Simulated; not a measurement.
# Structural relaxation of AlN(10-10)/Si(110) interface (282 atoms)

How does AlN(10-10)/Si(110) interface (282 atoms) relax, and what do bonds, charges and levels look like afterwards?

Program: an electronic-structure code. Level of theory: Kohn-Sham DFT, PBE, PAW (set soft_2), plane waves. Results are calculated unless marked as measured.

## 1. Starting point

The cell holds 282 atoms: 96 Al, 96 N and 90 Si. Cell: a = 16.739 Å, b = 11.521 Å, c = 30.895 Å, α = 90.0°, β = 90.0°, γ = 103.3°. It derives from AlN and Si. Wurtzite AlN(10-10), 4 repeat layers, 12 surface cells, strained +2.46 and -1.93 %; diamond-structure Si(110), 5 layers, 9 cells, +0.00 and +0.00 %; outer planes 2.25 Å apart, 12 Å of vacuum above; not relaxed, displaced by a Gaussian of 0.02 Å. Regions: AlN, 192 atoms (96 Al and 96 N); Si, 90 atoms (90 Si). Vacuum lies along c.

Before any run, some limits are plain. The host structure and its lattice constant were typed by rule, without a check against the phase diagram. The main run has no spin polarisation, so any moments at edges, vacancies or dangling bonds can't form in it. The Brillouin zone is sampled at Γ only, in a cell whose shortest periodic width is 11 Å.

## 2. Single point at the start

The forces at the start show how far the geometry lies from a minimum of this functional.

File input.yaml:

```yaml
crystal:
  lattice:
    - [16.7395, 0.0, 0.0]
    - [-2.64308, 11.21362, 0.0]
    - [0.0, 0.0, 30.8953]
  atoms:
    - { symbol: Al, position: [0.66892, 0.16598, 0.19471] }
    - { symbol: "N", position: [0.72944, 0.07188, 0.22297] }
    - { symbol: Al, position: [0.66487, 0.91844, 0.22406] }
    - { symbol: "N", position: [0.56416, 0.9094, 0.19426] }
    - { symbol: Al, position: [0.7505, 0.12511, 0.28074] }
    - { symbol: "N", position: [0.64831, 0.11742, 0.31017] }
    - { symbol: Al, position: [0.58328, 0.95757, 0.30913] }
    - { symbol: "N", position: [0.64914, 0.86426, 0.27921] }
    - { symbol: Al, position: [0.66896, 0.16782, 0.36783] }
    - { symbol: "N", position: [0.73297, 0.07663, 0.39656] }
    - { symbol: Al, position: [0.66769, 0.91587, 0.39801] }
    - { symbol: "N", position: [0.56502, 0.90701, 0.3686] }
    - { symbol: Al, position: [0.74906, 0.1226, 0.45624] }
    - { symbol: "N", position: [0.64752, 0.1155, 0.48385] }
    - { symbol: Al, position: [0.58289, 0.9575, 0.4846] }
    - { symbol: "N", position: [0.64952, 0.86859, 0.45556] }
    - { symbol: Al, position: [0.66878, 0.66681, 0.19303] }
    - { symbol: "N", position: [0.73335, 0.57571, 0.22321] }
    - { symbol: Al, position: [0.66688, 0.41929, 0.2229] }
    - { symbol: "N", position: [0.56603, 0.40747, 0.19452] }
    - { symbol: Al, position: [0.75055, 0.62286, 0.28019] }
    - { symbol: "N", position: [0.64818, 0.61375, 0.30978] }
    - { symbol: Al, position: [0.58464, 0.45676, 0.31116] }
    - { symbol: "N", position: [0.64711, 0.3682, 0.28144] }
    - { symbol: Al, position: [0.66681, 0.66613, 0.36857] }
    - { symbol: "N", position: [0.73064, 0.57861, 0.39765] }
    - { symbol: Al, position: [0.66766, 0.4192, 0.39782] }
    - { symbol: "N", position: [0.56763, 0.40859, 0.36811] }
    - { symbol: Al, position: [0.75304, 0.62372, 0.45549] }
    - { symbol: "N", position: [0.64585, 0.61798, 0.48527] }
    - { symbol: Al, position: [0.58457, 0.45615, 0.48341] }
    - { symbol: "N", position: [0.64955, 0.36894, 0.45515] }
    [... 244 atom lines left out ...]
    - { symbol: Si, position: [0.36816, 0.32007, 0.6812] }
    - { symbol: Si, position: [0.11731, 0.06715, 0.68065] }
    - { symbol: Si, position: [0.20075, 0.09752, 0.74357] }
    - { symbol: Si, position: [0.28262, 0.29052, 0.74238] }
    - { symbol: Si, position: [0.36955, 0.32066, 0.80581] }
    - { symbol: Si, position: [0.11709, 0.06825, 0.80636] }
kpoints:
  mp_grid: { grid: [1, 1, 1] }
hamiltonian:
  xc: pbe
scf:
  occupations: { method: gaussian, width: 0.05 }
output:
  forces: true
```

Command:

```bash
$ dft run input.yaml --threads 4 --pin off --max-ram 15872MiB --backend cpu --events-out ev --progress --plain --runs-dir out
```

Numbers of over 12 decimals in the logs are rounded to 6 here.

The log of the run:

```text
Engine: dft, aarch64-unknown-linux-gnu
Pseudopotentials: kind: paw
Pseudopotential: Al, paw, valence charge 3, recommended cutoff 420 eV (normal), Al.paw
Pseudopotential: N, paw, valence charge 5, recommended cutoff 420 eV (normal), N.paw
Pseudopotential: Si, paw, valence charge 4, recommended cutoff 420 eV (normal), Si.paw
[... 5 lines on functional and potentials left out ...]
Crystal: 282 atoms, lattice volume = 5799.369 Å³
Basis set: ecut = 420 eV, 113373 PW (Γ), exchange–correlation on 240×160×432 points (8 copies of the dense FFT grid, shifted against one another)
Bands: 846, of which v1, the nominal top of the filled ones, is band 564 counted from 1 (563 counted from 0)
Symmetry: 1 space group operations
Space group: P1 (ITA 1), of the structure as read, at distance tolerance 1.8e-4 Å
k-points: 1
[... 7 lines on functional and potentials left out ...]
Initial density: superposition of atomic densities (neutral atoms: chi_scale 0, normalization atom), corrected by the library's trained network
Initial wavefunctions: pseudopotential atomic-orbital guess
Functional: x = pbe(κ = 0.804, μ = 0.219515), c = pbe(β = 0.066725)
SCF iter   1: F=—  HF=-145853.844518 eV  |F-HF|=—  |Δ(HF+E_count)|=         —  Δρ=3.76e-3  dr2=4.31e0  ethr=1.77e-3  ⟨swp⟩=7.0  Hψ=4295  notcnv=0  defer=220
preconditioner: auto → LDOS  [metal: Δε(μ)=0.024 eV  Ē_g=10.022 eV  σ=0.050 eV  W_gap=0.27  n_scr=874 (ndim 8)  ℏωp=16.4 eV  f_vac=0.276  D(μ)=82.51/eV (n_scr^D=390)  β→1.0]
SCF iter   2: F=—  HF=-145853.729296 eV  |F-HF|=—  |Δ(HF+E_count)|=   1.15e-1  Δρ=2.84e-3  dr2=1.29e0  ethr=3.82e-4  ⟨swp⟩=3.0  Hψ=1465  notcnv=0  defer=269
SCF iter   3: F=—  HF=-145853.666411 eV  |F-HF|=—  |Δ(HF+E_count)|=   6.29e-2  Δρ=2.24e-3  dr2=5.38e-1  ethr=1.14e-4  ⟨swp⟩=2.0  Hψ=1104  notcnv=0  defer=269
SCF iter   4: F=—  HF=-145853.586110 eV  |F-HF|=—  |Δ(HF+E_count)|=   8.03e-2  Δρ=9.40e-4  dr2=1.27e-1  ethr=4.77e-5  ⟨swp⟩=2.0  Hψ=1043  notcnv=0  defer=269
SCF iter   5: F=—  HF=-145853.577129 eV  |F-HF|=—  |Δ(HF+E_count)|=   8.98e-3  Δρ=5.69e-4  dr2=6.17e-2  ethr=1.13e-5  ⟨swp⟩=2.0  Hψ=1530  notcnv=0  defer=265
SCF iter   6: F=—  HF=-145853.575033 eV  |F-HF|=—  |Δ(HF+E_count)|=   2.10e-3  Δρ=4.39e-4  dr2=3.21e-2  ethr=5.47e-6  ⟨swp⟩=2.0  Hψ=1046  notcnv=0  defer=265
SCF iter   7: F=—  HF=-145853.572878 eV  |F-HF|=—  |Δ(HF+E_count)|=   2.15e-3  Δρ=2.73e-4  dr2=1.08e-2  ethr=2.84e-6  ⟨swp⟩=2.0  Hψ=1064  notcnv=0  defer=265
SCF iter   8: F=—  HF=-145853.572229 eV  |F-HF|=—  |Δ(HF+E_count)|=   6.49e-4  Δρ=1.82e-4  dr2=4.48e-3  ethr=9.60e-7  ⟨swp⟩=2.0  Hψ=1045  notcnv=0  defer=265
SCF iter   9: F=—  HF=-145853.572210 eV  |F-HF|=—  |Δ(HF+E_count)|=   1.89e-5  Δρ=1.22e-4  dr2=1.86e-3  ethr=3.97e-7  ⟨swp⟩=2.0  Hψ=1052  notcnv=0  defer=265
SCF iter  10: F=—  HF=-145853.572182 eV  |F-HF|=—  |Δ(HF+E_count)|=   2.77e-5  Δρ=9.27e-5  dr2=9.87e-4  ethr=1.65e-7  ⟨swp⟩=2.0  Hψ=1053  notcnv=0  defer=265
[...]
SCF iter  18: F=—  HF=-145853.574046 eV  |F-HF|=—  |Δ(HF+E_count)|=   1.80e-6  Δρ=6.83e-6  dr2=8.59e-6  ethr=1.34e-9  ⟨swp⟩=2.0  Hψ=698  notcnv=0  defer=265
SCF iter  19: F=—  HF=-145853.574046 eV  |F-HF|=—  |Δ(HF+E_count)|=   2.78e-7  Δρ=5.28e-6  dr2=5.82e-6  ethr=7.61e-10  ⟨swp⟩=2.0  Hψ=1037  notcnv=0  defer=265
SCF iter  20: F=—  HF=-145853.574046 eV  |F-HF|=—  |Δ(HF+E_count)|=   6.50e-8  Δρ=4.22e-6  dr2=4.00e-6  ethr=5.16e-10  ⟨swp⟩=2.0  Hψ=1037  notcnv=0  defer=265
SCF iter  21: F=—  HF=-145853.574046 eV  |F-HF|=—  |Δ(HF+E_count)|=   1.77e-7  Δρ=3.10e-6  dr2=2.39e-6  ethr=3.55e-10  ⟨swp⟩=2.0  Hψ=1035  notcnv=0  defer=265
SCF iter  22: F=—  HF=-145853.574046 eV  |F-HF|=—  |Δ(HF+E_count)|=   8.00e-8  Δρ=2.70e-6  dr2=1.31e-6  ethr=2.12e-10  ⟨swp⟩=2.0  Hψ=700  notcnv=0  defer=265
SCF iter  23: F=—  HF=-145853.574046 eV  |F-HF|=—  |Δ(HF+E_count)|=   6.74e-8  Δρ=1.94e-6  dr2=4.98e-7  ethr=1.17e-10  ⟨swp⟩=2.0  Hψ=1054  notcnv=0  defer=265
SCF iter  24: F=—  HF=-145853.574046 eV  |F-HF|=—  |Δ(HF+E_count)|=   1.68e-8  Δρ=1.48e-6  dr2=2.57e-7  ethr=4.41e-11  ⟨swp⟩=2.0  Hψ=1046  notcnv=0  defer=265
SCF iter  25: F=—  HF=-145853.574046 eV  |F-HF|=—  |Δ(HF+E_count)|=   4.80e-9  Δρ=1.20e-6  dr2=1.57e-7  ethr=2.28e-11  ⟨swp⟩=2.0  Hψ=1103  notcnv=0  defer=265
SCF iter  26: F=—  HF=-145853.574046 eV  |F-HF|=—  |Δ(HF+E_count)|=  2.91e-10  Δρ=1.01e-6  dr2=1.02e-7  ethr=8.87e-12  ⟨swp⟩=4.0  Hψ=2016  notcnv=0
SCF iter  27: F=-145853.574046 eV  HF=-145853.574046 eV  |F-HF|=2.37e-8  |Δ(HF+E_count)|=   2.33e-9  Δρ=7.94e-7  dr2=5.91e-8  ethr=8.87e-12  ⟨swp⟩=3.0  Hψ=1894  notcnv=0
SCF 1 converged in 27 iterations: F = -145853.574046 eV  dr2 = 5.91e-8
  greatest PAW one-centre occupation: 0.795 electrons in one spin orbital (limit 2), on the N atom at site 125 (counted from 0), in its partial waves of l = 0
SCF converged after 27 iterations
Free energy (F): -145853.574046 eV
Harris-Foulkes:  -145853.574046 eV  (|F-HF|=2.37e-8)
Internal energy: -145853.441647 eV  (E = F + TS)
E sigma→0 (E₀):  -145853.507846 eV
Entropy (-TS):   -0.132399 eV (-0.470 meV/atom)
Fermi energy:    3.449013 eV
--- Per-component energies (eV) ---
  E_band       = -2953.601038
  E_kinetic    = 18703.025188
  E_local      = -471975.070573  (includes V_loc(G=0)·N_el)
  E_nonlocal   = 7649.847145
  E_hartree    = 229763.485311
  E_xc         = -14642.605431
  E_vxc        = -14435.509260  (∫ρ·V_xc dr)
  E_paw        = -103252.783606  (= ΣΔE_a)
  E_vpaw       = -2422.907146  (= ΣTr[D̂ρ^β])
  E_aug_tail   = 0.009824  (compensation charges beyond the density's cutoff)
  E_ewald      = 187900.650495
  E_smearing   = -0.132399  (= −TS)
  E_closure    = 0.000000  (closes the sum)
  Σ components = -145853.574046   (vs F -145853.574046, Δ=0.00e0)
--- Forces (eV/Å), atoms counted from 1 ---
  atom   1  Al    -0.23258388     1.79783108     1.61215110
  atom   2  N      0.59431607     0.41831661    -0.93732549
  atom   3  Al     0.25728740    -1.79940928    -3.11627158
  atom   4  N      0.15246519    -0.97409981     0.11837393
  atom   5  Al     0.12399165    -0.10590936     0.48443826
  atom   6  N      0.09857168    -0.29113519    -0.33617169
  atom   7  Al     0.33691785    -0.32303901     0.56808184
  atom   8  N     -0.45166507     0.72593239     2.09695343
  atom   9  Al    -0.31142652    -0.35676627     0.40174930
  atom  10  N     -0.17758167    -0.15474687     0.36325790
  atom  11  Al    -0.18363830     0.31198029    -0.68295374
  atom  12  N     -0.02402853     0.27479972    -0.21684742
  atom  13  Al     0.35911327     0.41942919    -0.03932346
  atom  14  N      0.44135886    -0.74613185     1.28562349
[...]
atom 281  Si     0.37354170     0.05101316    -0.55273133
  atom 282  Si    -0.32703060    -0.15172848    -0.41682875
  max |Σ_I F_I| component: 1.39e-4 eV/Å
```

Elapsed: 6.2 min, on 4 threads of Arm Neoverse V2, shared host; peak memory 9.6 GiB; 24 min of CPU time.

The run gave:

| Item | Value |
| --- | --- |
| free energy | -145853.5740 eV |
| free energy per atom | -517.2113 eV/atom |
| SCF cycles | 27 |
| r.m.s. force component | 0.704 eV/Å |
| longest force | 3.608 eV/Å |
| Fermi energy | 3.449 eV |

The r.m.s. force component of 0.70 eV/Å sets the starting point.

Neighbours are counted within 2.38 Å (Al-N), 2.51 Å (Si-Si).

Length of the force by element and coordination:

| element | coordination | atoms | mean length of the force (eV/Å) | spread | least | most |
| --- | --- | --- | --- | --- | --- | --- |
| Al | all | 96 | 1.39 | 0.810 | 0.224 | 3.61 |
| Al | 3 | 24 | 1.99 | 0.725 | 0.676 | 2.76 |
| Al | 4 | 72 | 1.19 | 0.735 | 0.224 | 3.61 |
| N | all | 96 | 1.06 | 0.394 | 0.176 | 2.26 |
| N | 3 | 24 | 1.16 | 0.409 | 0.609 | 2.10 |
| N | 4 | 72 | 1.02 | 0.383 | 0.176 | 2.26 |
| Si | all | 90 | 0.676 | 0.283 | 0.202 | 1.55 |
| Si | 3 | 36 | 0.86 | 0.269 | 0.431 | 1.55 |
| Si | 4 | 54 | 0.553 | 0.218 | 0.202 | 1.27 |

## 3. Relaxation

The atoms are relaxed in the fixed cell, aiming at the force tolerance of the input.

Edit input.yaml of step 2 so:

```diff
@@ -15 +15,4 @@
   forces: true
+relax:
+  f_tol: 0.05
+  max_steps: 120
```

The log of the run:

```text
Engine: dft, aarch64-unknown-linux-gnu
Pseudopotentials: kind: paw
Pseudopotential: Al, paw, valence charge 3, recommended cutoff 420 eV (normal), Al.paw
Pseudopotential: N, paw, valence charge 5, recommended cutoff 420 eV (normal), N.paw
Pseudopotential: Si, paw, valence charge 4, recommended cutoff 420 eV (normal), Si.paw
[... 5 lines on functional and potentials left out ...]
Crystal: 282 atoms, lattice volume = 5799.369 Å³
Basis set: ecut = 420 eV, 113373 PW (Γ), exchange–correlation on 240×160×432 points (8 copies of the dense FFT grid, shifted against one another)
Bands: 846, of which v1, the nominal top of the filled ones, is band 564 counted from 1 (563 counted from 0)
Symmetry: 1 space group operations
Space group: P1 (ITA 1), of the structure as read, at distance tolerance 1.8e-4 Å
k-points: 1
[... 7 lines on functional and potentials left out ...]
Initial density: superposition of atomic densities (neutral atoms: chi_scale 0, normalization atom), corrected by the library's trained network
Initial wavefunctions: pseudopotential atomic-orbital guess
Functional: x = pbe(κ = 0.804, μ = 0.219515), c = pbe(β = 0.066725)
SCF iter   1: F=—  HF=-145853.844521 eV  |F-HF|=—  |Δ(HF+E_count)|=         —  Δρ=3.76e-3  dr2=4.31e0  ethr=1.77e-3  ⟨swp⟩=7.0  Hψ=4295  notcnv=0  defer=220
preconditioner: auto → LDOS  [metal: Δε(μ)=0.024 eV  Ē_g=10.022 eV  σ=0.050 eV  W_gap=0.27  n_scr=874 (ndim 8)  ℏωp=16.4 eV  f_vac=0.276  D(μ)=82.51/eV (n_scr^D=390)  β→1.0]
SCF iter   2: F=—  HF=-145853.729295 eV  |F-HF|=—  |Δ(HF+E_count)|=   1.15e-1  Δρ=2.84e-3  dr2=1.29e0  ethr=3.82e-4  ⟨swp⟩=3.0  Hψ=1465  notcnv=0  defer=269
SCF iter   3: F=—  HF=-145853.666427 eV  |F-HF|=—  |Δ(HF+E_count)|=   6.29e-2  Δρ=2.24e-3  dr2=5.38e-1  ethr=1.14e-4  ⟨swp⟩=2.0  Hψ=1104  notcnv=0  defer=269
SCF iter   4: F=—  HF=-145853.586139 eV  |F-HF|=—  |Δ(HF+E_count)|=   8.03e-2  Δρ=9.40e-4  dr2=1.27e-1  ethr=4.77e-5  ⟨swp⟩=2.0  Hψ=1043  notcnv=0  defer=269
SCF iter   5: F=—  HF=-145853.577106 eV  |F-HF|=—  |Δ(HF+E_count)|=   9.03e-3  Δρ=5.69e-4  dr2=6.17e-2  ethr=1.13e-5  ⟨swp⟩=2.0  Hψ=1530  notcnv=0  defer=265
SCF iter   6: F=—  HF=-145853.576931 eV  |F-HF|=—  |Δ(HF+E_count)|=   1.75e-4  Δρ=4.39e-4  dr2=3.21e-2  ethr=5.47e-6  ⟨swp⟩=2.0  Hψ=1046  notcnv=0  defer=265
SCF iter   7: F=—  HF=-145853.574785 eV  |F-HF|=—  |Δ(HF+E_count)|=   2.15e-3  Δρ=2.73e-4  dr2=1.08e-2  ethr=2.85e-6  ⟨swp⟩=2.0  Hψ=1064  notcnv=0  defer=265
SCF iter   8: F=—  HF=-145853.574160 eV  |F-HF|=—  |Δ(HF+E_count)|=   6.25e-4  Δρ=1.82e-4  dr2=4.48e-3  ethr=9.61e-7  ⟨swp⟩=2.0  Hψ=1045  notcnv=0  defer=265
SCF iter   9: F=—  HF=-145853.574102 eV  |F-HF|=—  |Δ(HF+E_count)|=   5.85e-5  Δρ=1.23e-4  dr2=1.88e-3  ethr=3.97e-7  ⟨swp⟩=2.0  Hψ=1295  notcnv=0  defer=265
SCF iter  10: F=—  HF=-145853.574070 eV  |F-HF|=—  |Δ(HF+E_count)|=   3.16e-5  Δρ=9.16e-5  dr2=9.63e-4  ethr=1.67e-7  ⟨swp⟩=2.0  Hψ=1052  notcnv=0  defer=265
SCF iter  11: F=—  HF=-145853.574057 eV  |F-HF|=—  |Δ(HF+E_count)|=   1.27e-5  Δρ=7.47e-5  dr2=5.87e-4  ethr=8.54e-8  ⟨swp⟩=2.0  Hψ=1037  notcnv=0  defer=265
SCF iter  12: F=—  HF=-145853.574041 eV  |F-HF|=—  |Δ(HF+E_count)|=   1.69e-5  Δρ=5.07e-5  dr2=2.56e-4  ethr=5.20e-8  ⟨swp⟩=2.0  Hψ=1065  notcnv=0  defer=265
SCF iter  13: F=—  HF=-145853.574038 eV  |F-HF|=—  |Δ(HF+E_count)|=   2.52e-6  Δρ=3.77e-5  dr2=1.44e-4  ethr=2.27e-8  ⟨swp⟩=2.0  Hψ=1120  notcnv=0  defer=265
SCF iter  14: F=—  HF=-145853.574041 eV  |F-HF|=—  |Δ(HF+E_count)|=   3.12e-6  Δρ=2.95e-5  dr2=9.37e-5  ethr=1.28e-8  ⟨swp⟩=2.0  Hψ=681  notcnv=0  defer=265
SCF iter  15: F=-145853.574010 eV  HF=-145853.574042 eV  |F-HF|=3.19e-5  |Δ(HF+E_count)|=   6.31e-7  Δρ=2.07e-5  dr2=5.12e-5  ethr=5.54e-9  ⟨swp⟩=4.0  Hψ=1943  notcnv=0
SCF 1 converged in 15 iterations: F = -145853.574010 eV  dr2 = 5.12e-5
[... from here on, the SCF cycles and remarks between the steps are left out, and one step in 5 is shown ...]
relax step   1: F+E_penalty+E_count = -145853.57400986 eV  Δ(F+E_penalty+E_count) = +0.000e0 eV  max|allowed force component| = 3.116e0 eV/Å  Δτ_max = 0.0000 Å  (15 SCF iters, dr2 threshold 6.25e-5 eV, accepted)
relax step   2: F+E_penalty+E_count = -145864.53152690 eV  Δ(F+E_penalty+E_count) = -1.096e1 eV  max|allowed force component| = 1.797e0 eV/Å  Δτ_max = 0.1905 Å  (14 SCF iters, dr2 threshold 1.00e-4 eV, accepted)
relax step   5: F+E_penalty+E_count = -145873.06026439 eV  Δ(F+E_penalty+E_count) = -8.840e-1 eV  max|allowed force component| = 5.373e-1 eV/Å  Δτ_max = 0.1950 Å  (11 SCF iters, dr2 threshold 8.10e-5 eV, accepted)
relax step  10: F+E_penalty+E_count = -145876.07787360 eV  Δ(F+E_penalty+E_count) = -1.927e-1 eV  max|allowed force component| = 4.355e-1 eV/Å  Δτ_max = 0.1810 Å  (9 SCF iters, dr2 threshold 2.22e-5 eV, accepted)
relax step  15: F+E_penalty+E_count = -145876.50781783 eV  Δ(F+E_penalty+E_count) = -1.307e-1 eV  max|allowed force component| = 3.372e-1 eV/Å  Δτ_max = 0.1915 Å  (8 SCF iters, dr2 threshold 7.65e-5 eV, accepted)
relax step  20: F+E_penalty+E_count = -145877.21148759 eV  Δ(F+E_penalty+E_count) = -1.609e-1 eV  max|allowed force component| = 3.179e-1 eV/Å  Δτ_max = 0.0884 Å  (7 SCF iters, dr2 threshold 1.00e-4 eV, accepted)
relax step  25: F+E_penalty+E_count = -145877.34519626 eV  Δ(F+E_penalty+E_count) = -1.074e-2 eV  max|allowed force component| = 2.113e-1 eV/Å  Δτ_max = 0.1950 Å  (9 SCF iters, dr2 threshold 4.09e-6 eV, accepted)
relax step  30: F+E_penalty+E_count = -145877.42396113 eV  Δ(F+E_penalty+E_count) = -6.442e-3 eV  max|allowed force component| = 7.031e-2 eV/Å  Δτ_max = 0.0272 Å  (10 SCF iters, accepted)
relax step  35: F+E_penalty+E_count = -145877.50778250 eV  Δ(F+E_penalty+E_count) = -3.555e-2 eV  max|allowed force component| = 1.040e-1 eV/Å  Δτ_max = 0.0772 Å  (6 SCF iters, dr2 threshold 1.00e-4 eV, accepted)
relax step  37: F+E_penalty+E_count = -145877.54625336 eV  Δ(F+E_penalty+E_count) = -1.175e-2 eV  max|allowed force component| = 7.735e-2 eV/Å  Δτ_max = 0.0455 Å  (10 SCF iters, accepted)
[...]
```

It took 1.6 h on 4 threads; peak memory 9.7 GiB.

The walk was cut short by its limit. What follows describes the steps that were made.

The steps of the relaxation (22 of 37):

| step | energy less that of the first step (eV) | largest force component (eV/Å) |
| --- | --- | --- |
| 1 | 0.0000 | 3.1161 |
| 3 | -17.0750 | 0.7423 |
| 4 | -18.6022 | 0.6887 |
| 6 | -20.3992 | 0.5506 |
| 8 | -21.9088 | 0.7165 |
| 10 | -22.5039 | 0.4355 |
| 11 | -22.6038 | 0.2146 |
| 13 | -22.7153 | 0.1533 |
| 15 | -22.9338 | 0.3372 |
| 16 | -23.1005 | 0.2294 |
| 18 | -23.4294 | 0.3907 |
| 20 | -23.6375 | 0.3179 |
| 22 | -23.7314 | 0.1520 |
| 23 | -23.7436 | 0.0958 |
| 25 | -23.7712 | 0.2113 |
| 27 | -23.8122 | 0.1296 |
| 28 | -23.8248 | 0.1754 |
| 30 | -23.8500 | 0.0703 |
| 32 | -23.8679 | 0.1123 |
| 34 | -23.8982 | 0.4051 |
| 35 | -23.9338 | 0.1040 |
| 37 | -23.9722 | 0.0774 |

The atoms that moved most (Å):

| atom | dx | dy | dz | length |
| --- | --- | --- | --- | --- |
| Si241 | 1.133 | 0.079 | -1.199 | 1.652 |
| Si282 | -1.225 | -0.462 | -0.862 | 1.567 |
| Si272 | -1.052 | -0.735 | -0.846 | 1.537 |
| Si201 | -1.114 | -0.844 | -0.217 | 1.414 |
| Si211 | -1.004 | -0.727 | 0.381 | 1.297 |
| Si232 | 1.051 | 0.661 | 0.357 | 1.292 |
| Si204 | 0.117 | 1.206 | -0.310 | 1.251 |
| Si261 | 1.050 | 0.345 | -0.559 | 1.238 |

The relaxation changed the energy by -85.0 meV/atom, and atoms moved by 0.37 Å r.m.s., 1.7 Å at most.

(Part 1 of 2 ends here.)

[Logs are printed without paths, hosts, clocks, repeated set-up lines and the standing remarks that a program may print on its own settings, such as how far it seeks lower states.]

[Hosts, paths, dates, database ids (printed as entryN), source tags and the programs' standing remarks are cut or masked in the printed files.]
